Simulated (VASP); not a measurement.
Runs of VASP 6.6.1 on GeSe. Symmetry: Fm-3m, No. 225, cubic system. Conventional cell: a = 5.622 Å, b = 5.622 Å, c = 5.622 Å, α = 90.00°, β = 90.00°, γ = 90.00°. Around Ge (site symmetry m-3m) lie 6 Se at 2.81 Å. Around Se (site symmetry m-3m) lie 6 Ge at 2.81 Å. The cell was built by a generator and needn't be a form met in nature.

```csv
level,cell,k mesh,smearing,exchange at q = 0,grid for exact exchange (PRECFOCK),screening parameter,mesh quality,gap on the mesh (eV),pressure (GPa)
HSE06,basis.ecutwfc = 750,4 × 4 × 4,fermi-dirac 0.02 eV,truncated,Normal,0.2079 1/A,coarse,0.18,0.0
HSE06,as given,4 × 4 × 4,fermi-dirac 0.02 eV,truncated,Normal,0.2079 1/A,coarse,0.18,0.0
PBEsol,as given,6 × 6 × 6,fermi-dirac 0.02 eV,-,-,-,not flagged,0.19,(a)
PBEsol,as given,6 × 6 × 6,methfessel-paxton 0.0265 eV,-,-,-,not flagged,0.19,-2.1
```

Alike in all rows: task single point; potentials or basis VASP PAW PBE potentials, release 64 (Ge_d, Se); no spin polarisation; cutoff (eV) 520.

Problem. Fill in the values left out.

Solution. (a) -2.3.

Caveats: some runs use coarse meshes; the PAW data sets were made with another functional, which shifts forces and pressure a little.

A k mesh can miss the band edges, and the runs leave out spin-orbit coupling on Ge, Se.

Wall time of the runs with 2 atoms in the input: PBEsol single point (2 runs), 11 to 12 s each; HSE06 single point (2 runs), 8.7 to 8.8 min each. They ran on one MPI rank of Intel Xeon Platinum 8488C (Sapphire Rapids). Launch command: `mpirun -np 1 vasp_std > vasp.out`. This isn't a like-for-like benchmark. The hosts were shared with other jobs, which can slow a run.
